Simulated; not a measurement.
**ZnF2: rattling a relaxed structure**

It was reached by relaxing an invented guess, and it needn't be the stable form of this composition.

These are results of an electronic-structure code, DFT PBE, scalar-relativistic, plane waves, PAW, not measurements. Cutoff 420 eV; k points 8×8×8 on the computed 6-atom cell (Γ-centred); Gaussian smearing, width 0.02 eV; no spin polarisation.

The cell below (6 atoms, space group I4_1/amd (No. 141)) is relaxed within its symmetry.

```cif
data_structure
_symmetry_space_group_name_H-M 'P 1'
_symmetry_Int_Tables_number 1
_cell_length_a 5.7842
_cell_length_b 5.7842
_cell_length_c 5.7842
_cell_angle_alpha 139.313
_cell_angle_beta 139.313
_cell_angle_gamma 58.897
_cell_volume 81.47
loop_
_atom_site_label
_atom_site_type_symbol
_atom_site_fract_x
_atom_site_fract_y
_atom_site_fract_z
_atom_site_occupancy
Zn1 Zn 0.00000 0.00000 0.00000 1
Zn2 Zn 0.75000 0.25000 0.50000 1
F1 F 0.79249 0.79249 0.00000 1
F2 F 0.95751 0.45751 0.50000 1
F3 F 0.54249 0.04249 0.50000 1
F4 F 0.20751 0.20751 0.00000 1
```

For the test a repeat of it with 12 atoms (edges 4.02, 5.78, 8.04 Å) was strained at random (σ = 1.5 % a component), the atoms were moved at random (σ = 0.05 Å), and all was relaxed again on a coarse 4×4×2 mesh (in the run’s order of axes) with 0.10 eV smearing, with no symmetry imposed.

**Question.** Does it come back?

**Answer.** It returns, within 1 meV/atom of the unmoved cell on that mesh and with the same symmetry when read at 0.1 Å (C2/m at 0.01 Å, so small strains and shifts remain). No instability shows in this cell; modes of other wave vectors, which need another repeat, aren't tested.

Wall times, where recorded: PBE single point (12 atoms), 6.3 s; PBE cell relaxation (2 runs, 6 to 12 atoms), 51 s to 1.8 min each. They ran on one thread of Arm Neoverse V2. Launch command: `dft run input.yaml --threads 1 --pin off --max-ram 2560MiB --backend cpu --events-out ev --progress --plain --runs-dir out`. This isn't a like-for-like benchmark. The hosts were shared, so the times are rough. The program was a development build.
